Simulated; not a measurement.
The calculation used DFT PBE, scalar-relativistic, plane waves, PAW. Cutoff 420 eV, Γ-centred meshes of about 0.25 Å⁻¹ or finer for metals and 0.3 Å⁻¹ for insulators (2π included), Gaussian smearing. No spin polarisation.

These are static total energies at zero pressure.

Two relaxed structures of InGaSe:

A.

```xyz
6
Lattice="0.0000 3.0354 8.1545 2.9228 0.0000 8.1545 2.9228 3.0354 0.0000" Properties=species:S:1:pos:R:3 pbc="T T T"
In    2.9228    3.0354    2.6035
In    2.9228    3.0354   13.7055
Ga    2.9228    1.4957    8.1545
Ga    2.9228    4.5752    8.1545
Se    2.9228    3.0354   10.9201
Se    2.9228    3.0354    5.3888
```

B.

```xyz
6
Lattice="4.4280 0.0000 0.0000 0.0000 4.4280 0.0000 0.0000 0.0000 7.4970" Properties=species:S:1:pos:R:3 pbc="T T T"
In    0.0000    2.2140    2.3519
In    2.2140    0.0000    5.1451
Ga    0.0000    0.0000    0.0000
Ga    2.2140    2.2140    0.0000
Se    0.0000    2.2140    5.1311
Se    2.2140    0.0000    2.3659
```

Question: Which form is favoured at zero pressure, and by what margin per atom?

Answer: A is lower, by 6 meV/atom. A has space group Fmmm (No. 69), 24.1 Å³/atom and no gap on its mesh; B has space group P4/nmm (No. 129), 24.5 Å³/atom and no gap. Counting Se atoms around Ga and In (those within 1.25 times the shortest such distance or 1.15 times the sum of covalent radii, 1.27 where that leaves under three; a plus sign parts nearer from farther groups; the shortest distance is added where it exceeds 1.18 times the sum of covalent radii), A has In 5, Ga 2 from 3.2 Å and B has In 1+4, Ga 4 from 3.2 Å. In A, In has 5 Se at 2.79–3.04 Å and 2 Ga at 3.00 Å; Ga is surrounded by 4 Ga at 2.92–3.08 Å, 2 In at 3.00 Å and 2 Se at 3.17 Å; Se has 5 In at 2.79–3.04 Å and 2 Ga at 3.17 Å. In B, around In lie 1 Se at 2.78 Å, 4 Se at 3.13 Å and 4 Ga at 3.23 Å; around Ga lie 4 Ga at 3.13 Å, 4 In at 3.23 Å and 4 Se at 3.24 Å; Se has 1 In at 2.78 Å, 4 In at 3.13 Å and 4 Ga at 3.24 Å. Both come from trial cells of a structure search, whose lowest cell (P3m1, 25.4 Å³/atom) lies 68 meV/atom below the lower of the two.

The k mesh leaves some 4 meV/atom of noise in the energy of each metallic cell. Cells relaxed within their symmetry can be saddle points. Some candidate types were left out of the draw beforehand, so a known form may be missing.

Run times: 3 of the runs behind this (PBE cell relaxation; inputs of 3 to 6 atoms) needed 97 s to 3 min of wall time each, on one thread of Intel Xeon 6975P-C (Granite Rapids). Launch command: `dft run input.yaml --threads 1 --pin off --max-ram 2560MiB --backend cpu --events-out ev --progress --plain --runs-dir out`. The hosts were shared, and the program was a development build.
